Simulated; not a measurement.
A 12-atom cell of SiGe3O8 built on tetragonal HfO2 (relaxed group Pmm2) (it has left that coordination) was relaxed with 3 functionals in a plane-wave code, cell and atoms free, the symmetry of the start kept (meshes: PBE 8×4×6, r2SCAN 6×4×4, PBEsol 6×4×4). The calculation is spin-unpolarised, and the structure need not be a phase that has been made.

The r2SCAN result:
```
Si Ge O
1.0
     3.46763    0.00000    0.00000
     0.00000    5.74028    0.00000
     0.00000    0.00000    6.19352
Si Ge O
1 3 8
Direct
  0.50000 0.00000 0.58297
  0.00000 0.75311 0.93363
  0.50000 0.50000 0.54531
  0.00000 0.24689 0.93363
  0.50000 0.76996 0.41586
  0.00000 0.00000 0.09921
  0.00000 0.00000 0.66284
  0.50000 0.76506 0.82477
  0.50000 0.23004 0.41586
  0.00000 0.50000 0.09444
  0.00000 0.50000 0.66669
  0.50000 0.23494 0.82477
```

The symmetry is Pmm2 (No. 25, orthorhombic); a = 3.468 Å, b = 5.740 Å, c = 6.194 Å in the conventional setting, 10.27 Å³ an atom. Si is surrounded by 6 O at 1.68–2.02 Å; Ge is surrounded by 6 O at 1.75–2.20 Å; O is surrounded by 1 Si at 1.68 Å and 1 Ge at 1.74 Å; O is surrounded by 2 Ge at 1.75 Å; O is surrounded by 2 Si at 1.80 Å and 2 Ge at 2.20 Å; O is surrounded by 2 Ge at 1.86 Å and 1 Si at 2.02 Å; Ge is surrounded by 4 O at 1.74–1.89 Å; O is surrounded by 2 Ge at 1.76 Å (further sites aren't listed).

**Question.** Order the functionals by the relaxed volume, smallest first.
A. PBEsol
B. PBE
C. r2SCAN

**Answer.** C (10.27 Å³/atom), A (10.66 Å³/atom), B (11.73 Å³/atom).

**Question.** How does the cell change with PBE?

**Answer.** a = 3.582 Å, b = 5.733 Å, c = 6.852 Å; the volume differs by +14.2 % from r2SCAN's. Around Si lie 6 O at 1.70–1.99 Å; around Ge lie 6 O at 1.78–2.18 Å; around O lie 1 Si at 1.70 Å and 1 Ge at 1.77 Å (further sites aren't listed).

**Question.** How does the cell change with PBEsol?

**Answer.** a = 3.556 Å, b = 5.687 Å, c = 6.324 Å; the volume differs by +3.7 % from r2SCAN's. Si is surrounded by 6 O at 1.69–1.97 Å; Ge is surrounded by 6 O at 1.76–2.15 Å; O is surrounded by 1 Si at 1.69 Å and 1 Ge at 1.76 Å (further sites aren't listed).

**Question.** Held at the r2SCAN cell, what mean stress does PBE find, and does its sign point to its own minimum?

**Answer.** Yes. PBE +8.88 GPa, and its relaxed volume is +14.2 % from r2SCAN's. Compression counts positive, so a positive stress asks for a larger cell.

Wall-clock times with 12 atoms in the input: PBE band structure, 18 s; PBEsol relaxation, 53 s; r2SCAN relaxation, 62 s; PBE relaxation, 2.3 min. They ran on one NVIDIA H100 GPU, with 2 threads of AMD EPYC 7R13 (Zen 3). Each time covers all that its run computed. The hosts were shared, and the program was a development build.
